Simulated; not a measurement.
A crystal relaxed with r2SCAN has space group Fm-3m (No. 225) and a = 8.989 Å.

| atom | site | x | y | z |
| --- | --- | --- | --- | --- |
| Rb | 8c | 0.2500 | 0.7500 | 0.7500 |
| Rb | 4b | 0.5000 | 0.0000 | 0.0000 |
| Xx | 4a | 0.0000 | 0.0000 | 0.0000 |

r2SCAN gives an indirect gap of 0.56 eV, from X to Γ; the least direct gap is 0.69 eV at Γ. With HSE06 the valence top lies at X and the conduction bottom at Γ, 0.56 eV higher; the smallest vertical gap, at Γ, is 0.67 eV. PBE gives an indirect gap of 0.09 eV, from X to Γ; the least direct gap is 0.23 eV at Γ. Meshes: r2SCAN 6×6×6, HSE06 4×4×4, PBE 6×6×6.

Q: Which element is Xx?
A. Bi
B. Sb
C. P
D. As

A: A. Xx is Bi: Rb₃Bi in the BiF3 structure. Around Rb lie 4 Rb at 3.89 Å and 4 Bi at 3.89 Å; around Rb lie 8 Rb at 3.89 Å and 6 Bi at 4.49 Å; around Bi lie 14 Rb at 3.89–4.49 Å.

Spin-unpolarised throughout. Whether this structure exists isn't addressed.

Spin-orbit coupling is left out; in compounds of Pb, Bi, Tl or Hg it can lower a gap by up to about 1 eV, split its edges or invert the bands.

Gaps or overlaps of about a tenth of an eV are at the limit of these meshes: between the points read a gap can be smaller or closed.

The meshes of the hybrids are coarse, so their gaps aren't converged to the digits shown.

Time and hardware: 7 timed runs behind this (inputs of 4 atoms) took 3.1 s to 2.3 min of wall time each (median 11 s), on 2 threads of Arm Neoverse V1. Among them: PBE band structure, 5.5 s; PBE relaxation, 9.2 s; r2SCAN single point, 11 s; r2SCAN relaxation, 15 s; HSE06 single point, 2.3 min. This isn't a like-for-like benchmark. The hosts were shared, and the program was a development build.
